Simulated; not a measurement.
# AuCu3-type ScPt₃

The computed numbers are results of PBE, scalar-relativistic (no spin polarisation) in a plane-wave PAW code at 420 eV, Γ-centred 8×8×8 mesh, 0.05 eV Gaussian smearing. The datasets are the program's generated set soft_2.

```
Sc Pt
1.0
     4.00641    0.00000    0.00000
     0.00000    4.00641    0.00000
     0.00000    0.00000    4.00641
Sc Pt
1 3
Direct
  0.00000 0.00000 0.00000
  0.00000 0.50000 0.50000
  0.50000 0.50000 0.00000
  0.50000 0.00000 0.50000
```

The start was a prototype's sites filled with these elements; the Crystallography Open Database holds the compound in this structure.

| Item | Value |
| --- | --- |
| Space group | Pm-3m (No. 221) |
| Volume | 16.08 Å³/atom |
| Bader charges | Sc 1.64; Pt -0.55 e |
| Pressure derivative B0′ | 4.8 |

Problem. Fill in the formation energy from the elements (0 K, uncorrected) (PBE).

Solution. -1.04 eV/atom.

Problem. What does PBE give for the bulk modulus (Birch–Murnaghan)?

Solution. 195 GPa.

Problem. Estimate the band gap at this level of theory (PBE).

Solution. zero (metallic).

The calculation's cell holds 65 valence electrons, an odd number. Without magnetic order each band takes two, so one stays part-filled and the crystal must be a metal. (Only strong correlation, outside this picture, could make a Mott insulator of it.)

**The experiment.** The Crystallography Open Database holds a cell as deposited of cubic ScPt3 (space group Pm-3m), temperature not stated (1967): a = 3.954 Å, 15.45 Å³/atom.

**Against experiment.** PBE gives 4.006 Å and 16.08 Å³/atom, +4.0 % in volume (+1.3 % in length) from the database's cell. PBE usually overestimates volumes by a few per cent. Spin–orbit coupling, left out, also moves the volume of such heavy elements' compounds.

These numbers lack spin–orbit coupling.

Timing: 8 of the runs behind this (PBE single point; inputs of 4 atoms) took 2.1 to 22 s of wall time each (median 2.1 s), on 2 threads of Arm Neoverse V1. Launch command: `dft run input.yaml --threads 2 --pin off --max-ram 2662MiB --backend cpu --events-out ev --progress --plain --runs-dir out`. The hosts were shared, and the program was a development build.
